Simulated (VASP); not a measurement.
# CoH6 (Im-3m) in VASP: notebook, part 3 of 4

VASP 6.6.1.

## (4) Single point, PBE, collinear spin, typed start (species swapped into the RhF6 type (Im-3m, No. 229))

INCAR reads:

```
SYSTEM = CoH6
PREC     = Accurate       ! precision mode
ENCUT    = 520            ! plane-wave cutoff, eV
EDIFF    = 1E-7           ! SCF threshold, eV
ISMEAR   = 0              ! smearing method
SIGMA    = 0.1            ! smearing width, eV
LREAL    = .False.        ! projectors in reciprocal space
LASPH    = .True.         ! aspherical terms in the spheres
NELM     = 150            ! most SCF steps
ALGO     = Fast           ! electronic algorithm
ISIF     = 2              ! what is computed and relaxed
LWAVE    = .False.        ! write WAVECAR
LCHARG   = .False.        ! write CHGCAR
ISPIN    = 2              ! spin polarisation
MAGMOM   = 1.72 0 0 0 0 0 0 ! initial moments
LORBIT   = 11             ! projections on sites
LMAXMIX  = 4              ! l up to which the mixer works
GGA      = PE             ! functional
NBANDS   = 20             ! bands
```

KPOINTS reads:

```
Automatic mesh
0
Gamma
  6 6 6
  0 0 0
```

POSCAR reads:

```
CoH6
1.0
   -2.1945207375      2.1945207375      2.1945207375
    2.1945207375     -2.1945207375      2.1945207375
    2.1945207375      2.1945207375     -2.1945207375
Co H
1 6
Direct
    0.0000000000      0.0000000000      0.0000000000
    0.0000000000      0.4024447437      0.4024447437
    0.0000000000      0.5975552563      0.5975552563
    0.4024447437      0.0000000000      0.4024447437
    0.5975552563      0.0000000000      0.5975552563
    0.4024447437      0.4024447437      0.0000000000
    0.5975552563      0.5975552563      0.0000000000
```

Potentials or basis: VASP PAW PBE potentials, release 64 (Co, H).

On the command line:

```bash
$ cat potpaw_PBE.64/Co/POTCAR potpaw_PBE.64/H/POTCAR > POTCAR
$ mpirun -np 1 vasp_std > vasp.out
```

OUTCAR:

```text
SYSTEM = CoH6
   PREC = Accurate
   ENCUT = 520
   EDIFF = 1E-7
   ISMEAR = 0
   LREAL = .False.
   LASPH = .True.
   NELM = 150
   ISIF = 2
   ISPIN = 2
   LORBIT = 11
   GGA = PE

 ion  position               nearest neighbor table
   1  0.000  0.000  0.000-   2 1.77   3 1.77   4 1.77   5 1.77   6 1.77   7 1.77
   2  0.000  0.402  0.402-   3 0.86   1 1.77
   3  0.000  0.598  0.598-   2 0.86   1 1.77
   4  0.402  0.000  0.402-   5 0.86   1 1.77
   5  0.598  0.000  0.598-   4 0.86   1 1.77
   6  0.402  0.402  0.000-   7 0.86   1 1.77
   7  0.598  0.598  0.000-   6 0.86   1 1.77

  LATTYP: Found a body centered cubic cell.
 ALAT       =     4.3890414750

  Lattice vectors:

 A1 = (  -2.1945207375,   2.1945207375,   2.1945207375)
 A2 = (   2.1945207375,  -2.1945207375,   2.1945207375)
 A3 = (   2.1945207375,   2.1945207375,  -2.1945207375)

Analysis of symmetry for initial positions (statically):
=====================================================================
 Subroutine PRICEL returns:
 Original cell was already a primitive cell.

 Routine SETGRP: Setting up the symmetry group for a
 body centered cubic supercell.

 Subroutine GETGRP returns: Found 48 space group operations
 (whereof 48 operations were pure point group operations)
 out of a pool of 48 trial point group operations.

The static configuration has the point symmetry O_h .

Analysis of symmetry for dynamics (positions and initial velocities):
=====================================================================
 Subroutine PRICEL returns:
 Original cell was already a primitive cell.

 Routine SETGRP: Setting up the symmetry group for a
 body centered cubic supercell.

 Subroutine GETGRP returns: Found 48 space group operations
[... 180 lines left out ...]
      2      -3.4256      1.00000
      3      -3.4256      1.00000
      4       0.5264      1.00000
      5       0.5264      1.00000
      6       0.5264      1.00000
[... 328 lines left out ...]
      5       0.8621      1.00000
      6       0.8621      1.00000
[... 11 lines left out ...]
     18      20.7866      0.00000
     19      20.7866      0.00000
 Fermi energy:         2.0181908631

 spin component 2

 k-point     1 :       0.0000    0.0000    0.0000
  band No.  band energies     occupation
      1      -9.1115      1.00000
      2      -3.2592      1.00000
      3      -3.2592      1.00000
      4       1.6389      1.00000
      5       1.6389      1.00000
      6       1.6389      1.00000
[... 328 lines left out ...]
      5       2.0683      0.23927
      6       2.0683      0.23927
[... 11 lines left out ...]
     18      20.8043      0.00000
     19      20.8043      0.00000
 [bands above 19 left out]

------------------------ aborting loop because EDIFF is reached ----------------------------------------

  FORCE on cell =-STRESS in cart. coord.  units (eV):
  Direction    XX          YY          ZZ          XY          YZ          ZX
  --------------------------------------------------------------------------------------
  -------------------------------------------------------------------------------------
  Total       -0.0150484     -0.0150484     -0.0150484      0.0000000      0.0000000     -0.0000000
  in kB       -0.5703245     -0.5703245     -0.5703245      0.0000000      0.0000000     -0.0000000
  external PRESSURE =      -0.5703245 kB  Pullay stress =       0.0000000 kB

 VOLUME and BASIS-vectors are now :
 -----------------------------------------------------------------------------
  energy-cutoff  :      520.00
  volume of cell :       42.27
      direct lattice vectors                 reciprocal lattice vectors
    -2.194520737  2.194520737  2.194520737     0.000000000  0.227840180  0.227840180
     2.194520737 -2.194520737  2.194520737     0.227840180  0.000000000  0.227840180
     2.194520737  2.194520737 -2.194520737     0.227840180  0.227840180  0.000000000

 POSITION                                       TOTAL-FORCE (eV/Angst)
 -----------------------------------------------------------------------------------
      0.00000      0.00000      0.00000         0.000000     -0.000000      0.000000
      1.76635      0.00000      0.00000        -0.001022     -0.000000      0.000000
      2.62269      0.00000      0.00000         0.001022     -0.000000      0.000000
      0.00000      1.76635      0.00000         0.000000     -0.001022      0.000000
      0.00000      2.62269      0.00000         0.000000      0.001022      0.000000
      0.00000      0.00000      1.76635         0.000000     -0.000000     -0.001022
      0.00000      0.00000      2.62269         0.000000     -0.000000      0.001022
 -----------------------------------------------------------------------------------
    total drift:                               -0.000000      0.000000      0.000000

  FREE ENERGIE OF THE ION-ELECTRON SYSTEM (eV)
  ---------------------------------------------------
  free  energy   TOTEN  =       -23.4069646253 eV

  energy  without entropy=      -23.3804068647  energy(sigma->0) =      -23.39368574

 total charge

# of ion       s       p       d       tot
------------------------------------------
    1        0.402   0.257   7.431   8.090
    2        0.558   0.026   0.000   0.584
    3        0.558   0.026   0.000   0.584
    4        0.558   0.026   0.000   0.584
    5        0.558   0.026   0.000   0.584
    6        0.558   0.026   0.000   0.584
    7        0.558   0.026   0.000   0.584
--------------------------------------------------
tot          3.749   0.416   7.431  11.596

 magnetization (x)

# of ion       s       p       d       tot
------------------------------------------
    1       -0.016  -0.008   1.240   1.216
    2       -0.002  -0.000   0.000  -0.002
    3       -0.002  -0.000   0.000  -0.002
    4       -0.002  -0.000   0.000  -0.002
    5       -0.002  -0.000   0.000  -0.002
    6       -0.002  -0.000   0.000  -0.002
    7       -0.002  -0.000   0.000  -0.002
--------------------------------------------------
tot         -0.026  -0.009   1.240   1.204
```

stdout:

```text
POSCAR found type information on POSCAR CoH
 POSCAR found :  2 types and       7 ions
 scaLAPACK will be used
 LDA part: xc-table for (Slater+PW92), standard interpolation
 POSCAR, INCAR and KPOINTS ok, starting setup
 FFT: planning ... GRIDC
 FFT: planning ... GRID_SOFT
 FFT: planning ... GRID
 WAVECAR not read
 entering main loop
WARNING in EDDRMM: call to ZHEGV failed, returncode =   8  4     20
```

It took 29 s on 1 thread of AMD EPYC 9R14 (Zen 4), shared host; peak memory 0.14 GiB.

What came out:

```yaml
Free_energy: -23.4070 eV
Pressure: -0.1 GPa
Band_gap_on_the_k_mesh: none (metal or under the smearing width)
Net_moment: 1.12 μB per cell
Site_moments: Co +1.22; H -0.00 μB
Valence_electrons_inside_the_program's_atomic_spheres: Co 8.09; H 0.58
```

Levels at points of the mesh, in eV from the Fermi level:
Spin up:
```csv
k point,band 4,band 5,band 6,band 7,band 8,band 9,band 10,band 11,band 12,band 13
"(0.00, 0.00, 0.00)",-1.49,-1.49,-1.49,0.40,0.40,4.34,4.34,4.34,7.64,9.30
"(0.50, 0.00, 0.00)",-2.29,-2.08,-1.71,-1.17,-1.12,1.98,2.74,7.45,8.42,10.06
"(0.50, 0.50, 0.50)",-1.16,-1.16,-1.16,0.03,0.03,0.39,0.39,0.39,8.55,12.02
```
Spin down:
```
           k point  band 5  band 6  band 7  band 8  band 9  band 10
(0.00, 0.00, 0.00)   -0.38   -0.38    1.39    1.39    4.35     4.35
(0.50, 0.00, 0.00)   -1.12   -0.68   -0.03    0.10    2.58     2.70
(0.50, 0.50, 0.50)    0.05    0.05    0.31    0.31    0.31     1.14
```

## (5) Relaxation of cell and atoms, PBE, collinear spin, typed start (species swapped into the RhF6 type (Im-3m, No. 229))

INCAR reads:

```
SYSTEM = CoH6
PREC = Accurate
ENCUT = 600
EDIFF = 1E-6
ISMEAR = 0
SIGMA = 0.1
LREAL = .FALSE.
LASPH = .TRUE.
NELM = 150
ALGO = Normal
ISIF = 3
LWAVE = .FALSE.
LCHARG = .FALSE.
ISPIN = 2
MAGMOM = 1.72 0 0 0 0 0 0
LORBIT = 11
LMAXMIX = 4
GGA = PE
IBRION = 2
NSW = 90
EDIFFG = -0.04
```

KPOINTS reads:

```
Automatic mesh
0
G
  6 6 6
  0 0 0
```

POSCAR reads:

```
CoH6
1.0
   -2.2436896795      2.2436896795      2.2436896795
    2.2436896795     -2.2436896795      2.2436896795
    2.2436896795      2.2436896795     -2.2436896795
Co H
1 6
Direct
    0.0000000000      0.0000000000      0.0000000000
    0.0000000000      0.4049261603      0.4049261603
    0.0000000000      0.5950738397      0.5950738397
    0.4049261603      0.0000000000      0.4049261603
    0.5950738397      0.0000000000      0.5950738397
    0.4049261603      0.4049261603      0.0000000000
    0.5950738397      0.5950738397      0.0000000000
```

On the command line:

```bash
$ cat potpaw_PBE.64/Co/POTCAR potpaw_PBE.64/H/POTCAR > POTCAR
$ mpirun -np 1 vasp_std > vasp.out
```

Wall time 2 min (1 thread of AMD EPYC 9R14 (Zen 4), shared host); peak memory 0.19 GiB.

Results (log left out):

```yaml
Free_energy: -23.4116 eV
Relaxed_volume: 6.07 Å³/atom
Relaxed_cell: a = 3.808 Å, b = 3.808 Å, c = 3.808 Å, α = 109.47°, β = 109.47°, γ = 109.47°
Space_group_after_relaxing_to_0.05_Å: Im-3m (No. 229)
Energy_gained_by_relaxing: 1.9 meV/atom
Ionic_steps: 10
Pressure_after_relaxing: -0.1 GPa
Band_gap_on_the_k_mesh: none (metal or under the smearing width)
Net_moment: 1.14 μB per cell
Site_moments: Co +1.24; H -0.00 μB
Valence_electrons_inside_the_program's_atomic_spheres: Co 8.08; H 0.58
```

Forces in eV/Å, atoms in the order of the input:
```
Co   0.000  0.000  0.000
H    0.003  0.000  0.000
H   -0.003  0.000  0.000
H    0.000  0.003  0.000
H    0.000 -0.003  0.000
H    0.000  0.000  0.003
H    0.000  0.000 -0.003
```

Step by step:
```csv
step,energy change (eV),largest force (eV/Å),pressure (GPa),volume (Å³)
1,0.0000,0.0349,-1.44,45.18
2,-0.0029,0.0550,-1.11,44.80
3,-0.0034,0.1890,-0.39,44.27
4,-0.0037,0.1438,-0.64,44.44
5,-0.0051,0.1367,-0.50,44.24
6,-0.0087,0.1195,-0.23,43.65
7,-0.0122,0.0961,0.34,42.48
8,-0.0122,0.0906,0.69,42.25
9,-0.0122,0.0938,0.48,42.39
10,-0.0132,0.0026,-0.06,42.52
```

Final structure:
```yaml
crystal:
  lattice:
    - [-2.19871, 2.19871, 2.19871]
    - [2.19871, -2.19871, 2.19871]
    - [2.19871, 2.19871, -2.19871]
  atoms:
    - { symbol: Co, position: [0.00000, 0.00000, 0.00000] }
    - { symbol: H, position: [0.00000, 0.40270, 0.40270] }
    - { symbol: H, position: [0.00000, 0.59730, 0.59730] }
    - { symbol: H, position: [0.40270, 0.00000, 0.40270] }
    - { symbol: H, position: [0.59730, 0.00000, 0.59730] }
    - { symbol: H, position: [0.40270, 0.40270, 0.00000] }
    - { symbol: H, position: [0.59730, 0.59730, 0.00000] }
```

Levels at points of the mesh, in eV from the Fermi level:
Spin up:
| k point | band 4 | band 5 | band 6 | band 7 | band 8 | band 9 | band 10 | band 11 | band 12 |
| --- | --- | --- | --- | --- | --- | --- | --- | --- | --- |
| (0.00, 0.00, 0.00) | -1.50 | -1.50 | -1.50 | 0.36 | 0.36 | 4.33 | 4.33 | 4.33 | 7.56 |
| (0.50, 0.00, 0.00) | -2.29 | -2.08 | -1.71 | -1.19 | -1.13 | 1.94 | 2.73 | 7.42 | 8.38 |
| (0.50, 0.50, 0.50) | -1.17 | -1.17 | -1.17 | 0.00 | 0.00 | 0.39 | 0.39 | 0.39 | 8.46 |
Spin down:
| k point | band 4 | band 5 | band 6 | band 7 | band 8 | band 9 | band 10 | band 11 |
| --- | --- | --- | --- | --- | --- | --- | --- | --- |
| (0.00, 0.00, 0.00) | -0.37 | -0.37 | -0.37 | 1.38 | 1.38 | 4.33 | 4.33 | 4.33 |
| (0.50, 0.00, 0.00) | -1.68 | -1.11 | -0.68 | -0.03 | 0.10 | 2.55 | 2.69 | 7.55 |
| (0.50, 0.50, 0.50) | 0.05 | 0.05 | 0.05 | 0.32 | 0.32 | 0.32 | 1.13 | 1.13 |

(Continued in part 4 of 4.)
